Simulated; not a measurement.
An ordered 8-atom cell of AlIn₃N₄ on the zincblende lattice (P-4m2), relaxed with r2SCAN. It is tetragonal, P-4m2 (No. 115); conventional cell a = 3.410 Å, c = 9.725 Å, 14.14 Å³ an atom. Al is surrounded by 4 N at 1.94 Å; N is surrounded by 2 Al at 1.94 Å and 2 In at 2.16 Å; In is surrounded by 4 N at 2.15–2.16 Å; N is surrounded by 4 In at 2.15 Å; In is surrounded by 4 N at 2.15 Å.

The questions ask for values computed with an electronic-structure code on this geometry. Note: simulated data, non-magnetic, for a generated structure that need not be the stable one.

Given (8×8×4 mesh): The PBE gap is direct at Γ: 0.25 eV.

(1) What does PBE+SOC give for the gap (8×8×4 mesh)?

(2) Estimate the gap with r2SCAN on 8×8×4.

(3) What does HSE06 give for the gap (4×4×2 mesh)?

(4) Estimate the gap with PBE0 on 4×4×2.

(5) What do these levels agree on?

Results:

(1) The PBE+SOC gap is direct at Γ: 0.25 eV. The gap differs by 0.00 eV from PBE's.

(2) r2SCAN gives a direct gap of 0.56 eV at Γ. The gap differs by +0.31 eV from PBE's.

(3) With HSE06 the gap is 1.23 eV and direct, at Γ. The gap differs by +0.98 eV from PBE's.

(4) The PBE0 gap is direct at Γ: 1.90 eV. The gap differs by +1.65 eV from PBE's.

(5) r2SCAN covers 31 % of the step from PBE to HSE06, while HSE06 needs about 5 times r2SCAN's rough cost (on a coarser mesh). For gaps to 0.1 eV, spin-orbit coupling (up to 0.01 eV here) can be left out. Among these functionals the gap stays direct.

Only the levels marked +SOC include spin-orbit coupling.

Timing: 7 timed runs behind this (inputs of 8 atoms) took 4.5 to 35 s of wall time each (median 19 s), on 4 threads of Intel Xeon 6975P-C (Granite Rapids). Of these: PBE band structure, 4.5 s; r2SCAN single point, 6.3 s; r2SCAN relaxation, 12 s; PBE relaxation, 19 s; HSE06 single point, 33 s; PBE0 single point, 35 s. The times give a sense of scale, and aren't a controlled comparison. The hosts were shared, so the times are rough. The program was a development build.
